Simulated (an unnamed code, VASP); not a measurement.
BeS2 in VASP and in the unnamed code

```
CELL_PARAMETERS angstrom
2.92053 0.00000 0.00000
-1.46027 2.52925 0.00000
0.00000 0.00000 27.99505
ATOMIC_POSITIONS crystal
Be 0.00000 0.00000 0.30403
S 0.66667 0.33333 0.35643
S 0.33333 0.66667 0.25163
```

Change from the starting cell: species swapped into a sheet of the CoS2 type.

Alike in both runs: functional PBE; k mesh 6 × 6 × 1; occupations gaussian, width 0.1 eV; no spin polarisation.

The unnamed code relaxed the structure, and its values are those at the end. VASP's run is a single point on that final structure, the one shown.

```csv
,VASP,unnamed code
version,VASP 6.6.1,unnamed code
potentials or method,"VASP PAW PBE potentials, release 64 (Be, S)","scalar-relativistic, plane waves, PAW"
plane-wave cutoff (eV),520,420
valence electrons in the cell,14,14
```

The unnamed code gave:

* gap on the k mesh at the Fermi level (eV): none
* rms of the force components (eV/Å): 0.001

**Question.** Estimate VASP's values.

**Answer.** gap on the k mesh at the Fermi level (eV): none; rms of the force components (eV/Å): 0.005.

A gap of «none» marks a metal or a gap that the smearing closes. The unnamed code warned: «slab_cell_height_set».

Caveats: the k mesh is coarse (spacing up to 0.41 Å⁻¹), so the values aren't converged.

How long it took:

- unnamed code: 28 s of wall time on 1 thread of an Arm Neoverse V1, started by `dft run input.yaml --threads 1 --pin off --max-ram 2048MiB --backend cpu --events-out ev --progress --plain --runs-dir out`.

Each time is that of a single run on a host shared with other jobs, which can slow it. The unnamed code's time covers its whole relaxation, of 9 steps. The unnamed code was a development build. These times show the scale of the cost.
